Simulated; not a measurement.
An input:

```yaml
crystal:
  lattice:
    - [2.3797035028, 0.0, 0.0]
    - [0.0, 2.3797035028, 0.0]
    - [0.0, 0.0, 2.3797035028]
  atoms:
    - { symbol: Fe, position: [0.0, 0.0, 0.0], spin: 2.926 }
hamiltonian:
  xc: r2scan
  pseudopotentials:
    kind: paw
    paw:
      Fe: "pseudopotentials/Fe.paw"
basis:
  ecutwfc: 500
  fft_grid_basis: typed
kpoints:
  mp_grid: { grid: [15, 15, 15], shift: [0, 0, 0] }
magnetization:
  spin_polarized: true
scf:
  occupations: { method: fermi_dirac, width: 0.05 }
  lower_state_search: "off"
output:
  stress: true
```

Terminal output

```
Engine: dft, x86_64-unknown-linux-gnu
Pseudopotentials: kind: paw
Pseudopotential: Fe, paw, valence charge 16, recommended cutoff 500 eV (meta_gga) 
Functional definition: r2SCAN
  parameter k0 = 0.174
  parameter k1 = 0.065
  parameter a1 = 4.9479
  exchange = r2scan_x(k0 = k0, k1 = k1, a1 = a1)
  correlation = r2scan_c
Crystal: 1 atoms, lattice volume = 13.476 Å³
Basis set: ecut = 500 eV, 341 PW (Γ), exchange–correlation on 72×72×72 points (64 copies of the dense FFT grid, shifted against one another)
Bands: 14, of which v1, the nominal top of the filled ones, is band 8 counted from 1 (7 counted from 0)
Symmetry: 48 space group operations
Space group: Pm-3m (ITA 221), of the structure as read, at distance tolerance 2.4e-5 Å
Magnetic group: BNS 221.92 (UNI 1594), of the structure as read, at distance tolerance 2.4e-5 Å
k-points: 120 of 3375
Non-local potential: Fe, projectors of the file, l = 0: 3, l = 1: 2, l = 2: 3, l = 3: 1
PAW form: soft (Blöchl's): semilocal exchange-correlation on the pseudo side does not see the compensation charge
PAW frozen core: Fe, regenerated for the run's functional (the file was generated under x = pbe(κ = 0.804, μ = 0.2195149727645171), c = pbe(β = 0.06672455060314922))
PAW one-centre angular grid: Fe, 590 points (default); XC on 160 Gauss nodes
Initial density: superposition of atomic densities (chi_scale 0.1, normalization cell)
Starting moments: Σ|m| = 2.926 μB on 1 of 1 site
Initial wavefunctions: pseudopotential atomic-orbital guess
Functional: x = r2scan, c = r2scan; τ floored in thin density (d = 2e-4 eV/Å³)
iter 1 solved again at ethr=2.20e-4 eV; its pass at ethr=3.10e-3 eV (dr2=3.52e-2 eV) is discarded
SCF iter   1: F=-4484.978840 eV  HF=-4484.752259 eV  |F-HF|=2.27e-1  |Δ(HF+E_count)|=         —  Δρ=4.51e-2 (↑3.81e-2 ↓4.51e-2)  dr2=3.51e-2  dr2_τ=6.92e-3  dr2_m=1.90e-1  M=2.879 μB ∫|m|=2.930 μB  β_m=1.20  ethr=2.20e-4  ⟨swp⟩=1.0  Hψ=23766  notcnv=0
Mixer restart at iter 1: flushing history
spin-set hold released at iteration 1 (the charge has settled, or the pull on large starting moments outlasts its swing): the magnetisation degrees of freedom join the quasi-Newton model from the next iteration; the mixer history was flushed
SCF iter   2: F=-4485.062187 eV  HF=-4484.889486 eV  |F-HF|=1.73e-1  |Δ(HF+E_count)|=   1.37e-1  Δρ=1.62e-2 (↑1.13e-2 ↓1.62e-2)  dr2=2.54e-2  dr2_τ=6.04e-4  dr2_m=1.31e-3  M=2.823 μB ∫|m|=2.948 μB  β_m=1.20  ethr=2.19e-4  ⟨swp⟩=2.9  Hψ=8646  notcnv=0  κ⁻¹=1.0e0(r=1)
SCF iter   3: F=-4485.081034 eV  HF=-4484.982761 eV  |F-HF|=9.83e-2  |Δ(HF+E_count)|=   9.33e-2  Δρ=1.15e-2 (↑9.46e-3 ↓1.15e-2)  dr2=1.28e-2  dr2_τ=1.72e-4  dr2_m=2.52e-4  M=2.817 μB ∫|m|=2.958 μB  β_m=1.20  ethr=1.59e-4  ⟨swp⟩=2.4  Hψ=7213  notcnv=0  defer=38  κ⁻¹=4.1e-2(r=2)
SCF iter   4: F=-4485.092029 eV  HF=-4485.048328 eV  |F-HF|=4.37e-2  |Δ(HF+E_count)|=   6.56e-2  Δρ=7.15e-3 (↑6.52e-3 ↓7.15e-3)  dr2=5.34e-3  dr2_τ=4.31e-5  dr2_m=1.88e-4  M=2.827 μB ∫|m|=2.973 μB  β_m=1.20  ethr=7.98e-5  ⟨swp⟩=2.2  Hψ=7317  notcnv=0  defer=56  κ⁻¹=1.2e-2(r=3)
SCF iter   5: F=-4485.100569 eV  HF=-4485.098748 eV  |F-HF|=1.82e-3  |Δ(HF+E_count)|=   5.04e-2  Δρ=2.10e-3 (↑1.50e-3 ↓2.10e-3)  dr2=3.46e-4  dr2_τ=8.76e-6  dr2_m=3.97e-5  M=2.837 μB ∫|m|=2.989 μB  β_m=1.20  ethr=3.33e-5  ⟨swp⟩=2.2  Hψ=7730  notcnv=0  defer=61  κ⁻¹=2.1e-3(r=4)
SCF iter   6: F=-4485.101067 eV  HF=-4485.100986 eV  |F-HF|=8.07e-5  |Δ(HF+E_count)|=   2.24e-3  Δρ=1.16e-3 (↑8.42e-4 ↓1.16e-3)  dr2=1.24e-4  dr2_τ=3.56e-6  dr2_m=6.27e-6  M=2.838 μB ∫|m|=2.989 μB  β_m=1.20  ethr=2.16e-6  ⟨swp⟩=2.0  Hψ=6977  notcnv=0  defer=62  κ⁻¹=1.2e-4(r=5)
SCF iter   7: F=-4485.101251 eV  HF=-4485.101066 eV  |F-HF|=1.85e-4  |Δ(HF+E_count)|=   8.03e-5  Δρ=5.05e-4 (↑5.05e-4 ↓3.16e-4)  dr2=1.07e-5  dr2_τ=5.06e-7  dr2_m=1.79e-5  M=2.831 μB ∫|m|=2.982 μB  β_m=1.20  ethr=7.77e-7  ⟨swp⟩=2.0  Hψ=6787  notcnv=0  defer=65  κ⁻¹=1.9e-5(r=6)
SCF iter   8: F=-4485.101282 eV  HF=-4485.101154 eV  |F-HF|=1.27e-4  |Δ(HF+E_count)|=   8.81e-5  Δρ=3.43e-4 (↑3.43e-4 ↓1.84e-4)  dr2=2.92e-6  dr2_τ=1.01e-7  dr2_m=8.04e-6  M=2.828 μB ∫|m|=2.979 μB  β_m=1.20  ethr=6.70e-8  ⟨swp⟩=2.1  Hψ=5268  notcnv=0  defer=67  κ⁻¹=7.0e-6(r=7)
SCF iter   9: F=-4485.101307 eV  HF=-4485.101225 eV  |F-HF|=8.14e-5  |Δ(HF+E_count)|=   7.10e-5  Δρ=3.02e-4 (↑3.02e-4 ↓1.90e-4)  dr2=1.48e-6  dr2_τ=9.21e-8  dr2_m=7.19e-6  M=2.825 μB ∫|m|=2.976 μB  β_m=1.20  ethr=1.82e-8  ⟨swp⟩=2.0  Hψ=5011  notcnv=0  defer=67  κ⁻¹=2.2e-7(r=8)
SCF iter  10: F=-4485.101331 eV  HF=-4485.101272 eV  |F-HF|=5.87e-5  |Δ(HF+E_count)|=   4.67e-5  Δρ=2.63e-4 (↑2.63e-4 ↓1.81e-4)  dr2=8.06e-7  dr2_τ=7.21e-8  dr2_m=5.92e-6  M=2.822 μB ∫|m|=2.972 μB  β_m=1.20  ethr=9.22e-9  ⟨swp⟩=2.0  Hψ=4997  notcnv=0  defer=67  κ⁻¹=1.9e-6(r=8)
SCF iter  11: F=-4485.101388 eV  HF=-4485.101371 eV  |F-HF|=1.66e-5  |Δ(HF+E_count)|=   9.91e-5  Δρ=1.13e-4 (↑1.11e-4 ↓1.13e-4)  dr2=4.32e-8  dr2_τ=1.63e-8  dr2_m=1.52e-6  M=2.811 μB ∫|m|=2.962 μB  β_m=1.20  ethr=6.25e-10  ⟨swp⟩=3.1  Hψ=13507  notcnv=0  κ⁻¹=7.9e-7(r=8)
SCF iter  12: F=-4485.101402 eV  HF=-4485.101394 eV  |F-HF|=8.26e-6  |Δ(HF+E_count)|=   2.27e-5  Δρ=5.38e-5 (↑5.38e-5 ↓4.46e-5)  dr2=1.79e-8  dr2_τ=2.05e-9  dr2_m=2.89e-7  M=2.807 μB ∫|m|=2.957 μB  β_m=1.20  ethr=2.70e-10  ⟨swp⟩=4.9  Hψ=11041  notcnv=0  κ⁻¹=5.5e-7(r=8)
SCF iter  13: F=-4485.101409 eV  HF=-4485.101407 eV  |F-HF|=1.61e-6  |Δ(HF+E_count)|=   1.32e-5  Δρ=3.00e-5 (↑3.00e-5 ↓1.90e-5)  dr2=1.37e-8  dr2_τ=4.92e-10  dr2_m=7.28e-8  M=2.803 μB ∫|m|=2.953 μB  β_m=1.20  ethr=1.12e-10  ⟨swp⟩=4.8  Hψ=10778  notcnv=0  κ⁻¹=6.1e-6(r=8)
SCF iter  14: F=-4485.101410 eV  HF=-4485.101410 eV  |F-HF|=3.92e-7  |Δ(HF+E_count)|=   2.52e-6  Δρ=1.38e-5 (↑1.38e-5 ↓8.41e-6)  dr2=4.12e-9  dr2_τ=1.36e-10  dr2_m=1.46e-8  M=2.801 μB ∫|m|=2.952 μB  β_m=1.20  ethr=8.55e-11  ⟨swp⟩=4.3  Hψ=10234  notcnv=0  κ⁻¹=1.1e-6(r=8)
SCF iter  15: F=-4485.101410 eV  HF=-4485.101410 eV  |F-HF|=1.33e-8  |Δ(HF+E_count)|=   7.64e-7  Δρ=6.05e-6 (↑6.05e-6 ↓3.31e-6)  dr2=8.83e-10  dr2_τ=3.31e-11  dr2_m=2.56e-9  M=2.800 μB ∫|m|=2.950 μB  ethr=2.58e-11  ⟨swp⟩=4.2  Hψ=10016  notcnv=0
SCF 1 converged in 15 iterations: F = -4485.101410 eV  dr2 = 8.83e-10
this state was not tested for a lower state beside it, because the mixer in use, unlike msr1, does not test its closes by its own steps (another_mixer; see scf.mixing.algorithm and scf.lower_state_search)
SCF converged after 15 iterations
Magnetization: 2.8001 μB (9.4001 up, 6.5999 down)
Absolute magnetization: 2.9505 μB (∫|ρ↑−ρ↓|, with the PAW one-centre terms)
Spin contamination: 0.0751 ħ² per cell (⟨S²⟩ above its minimum at these occupations)
Per-site moments (μB) at R_I (Å): [(2.82204078406525, 0.981627694905)]
Free energy (F): -4485.101410 eV
Harris-Foulkes:  -4485.101410 eV  (|F-HF|=1.33e-8)
Internal energy: -4485.089940 eV  (E = F + TS)
E sigma→0 (E₀):  -4485.095675 eV
Entropy (-TS):   -0.011471 eV (-11.471 meV/atom)
Fermi energy:    15.300870 eV
--- Per-component energies (eV) ---
  E_band       = -284.998731
  E_kinetic    = 349.079721
  E_local      = -2358.268700  (includes V_loc(G=0)·N_el)
  E_nonlocal   = 226.650833
  E_hartree    = 989.175421
  E_xc         = -111.841867
  E_vxc        = -166.296127  (∫ρ·V_xc dr)
  E_paw        = -1382.020719  (= ΣΔE_a)
  E_vpaw       = -326.678314  (= ΣTr[D̂ρ^β])
  E_aug_tail   = 0.000282  (compensation charges beyond the density's cutoff)
  E_vtau       = 12.160882  (kinetic-family band-sum trace: ∫τ·v_τ [+ j·A + Jᵃ·Aᵃ] dr)
  E_ewald      = -2197.575435
  E_core_change = -0.289475  (= ΣΔE_core)
  E_smearing   = -0.011471  (= −TS)
  E_closure    = 0.000000  (closes the sum)
  Σ components = -4485.101410   (vs F -4485.101410, Δ=0.00e0)
--- Stress (GPa, compression-positive) ---
        3.664546       0.000000       0.000000
       -0.000000       3.664546       0.000000
        0.000000       0.000000       3.664546
  P = ⅓ Tr σ = 3.6645 GPa (36.645 kbar)
```

Command:

```sh
dft run input.yaml --threads 1 --pin off --max-ram 3584MiB --backend cpu --events-out ev --progress --plain --runs-dir out
```

On 1 thread of Intel(R) Xeon(R) Platinum 8259CL CPU @ 2.50GHz (Skylake/Cascade Lake) (shared host) this took about 20 s of wall time and 19 s of CPU time.
